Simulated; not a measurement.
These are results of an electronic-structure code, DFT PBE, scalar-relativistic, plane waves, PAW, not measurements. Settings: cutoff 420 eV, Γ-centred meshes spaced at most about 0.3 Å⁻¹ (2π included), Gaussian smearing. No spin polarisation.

Temperature and zero-point effects are left out.

Problem. Which of these relaxed structures of Si₃GeO₈ is the lowest in energy?
A.

```
Si Ge O
1.0
     3.26550    1.88534    2.56028
    -3.26550    1.88534    2.56028
     0.00000   -3.77068    2.56028
Si Ge O
3 1 8
Direct
  0.50000 0.00000 0.00000
  0.00000 0.50000 0.00000
  0.00000 0.00000 0.50000
  0.50000 0.50000 0.50000
  0.86291 0.33273 0.65633
  0.16516 0.16516 0.16516
  0.65633 0.86291 0.33273
  0.33273 0.65633 0.86291
  0.13709 0.66727 0.34367
  0.83484 0.83484 0.83484
  0.34367 0.13709 0.66727
  0.66727 0.34367 0.13709
```

B.

```
Si Ge O
1.0
     3.02495   -3.05057    0.00000
     3.02495    3.05057    0.00000
     0.00000    0.00000    5.49416
Si Ge O
3 1 8
Direct
  0.00000 0.00000 0.74574
  0.00000 0.00000 0.25426
  0.50000 0.50000 0.50000
  0.50000 0.50000 0.00000
  0.69749 0.69749 0.73798
  0.69749 0.69749 0.26202
  0.81543 0.18457 0.00000
  0.80726 0.19274 0.50000
  0.30251 0.30251 0.73798
  0.30251 0.30251 0.26202
  0.18457 0.81543 0.00000
  0.19274 0.80726 0.50000
```

Solution. B. The other, A, lies 0.32 eV/atom higher. Forms: B Cmmm; A R-3. Counting O atoms around Ge and Si (those within 1.25 times the shortest such distance or 1.15 times the sum of covalent radii): B has Si 6, Ge 6; A has Si 6, Ge 6. Both come from invented guesses. Shaken at random and relaxed again, B came back. The lowest form computed isn't among them: it has space group P-4 (No. 81), 15.7 Å³/atom and lies 157 meV/atom below the best shown.

Cells without such a test can be saddle points. Some candidate types were left out of the draw beforehand, so a known form may be missing.
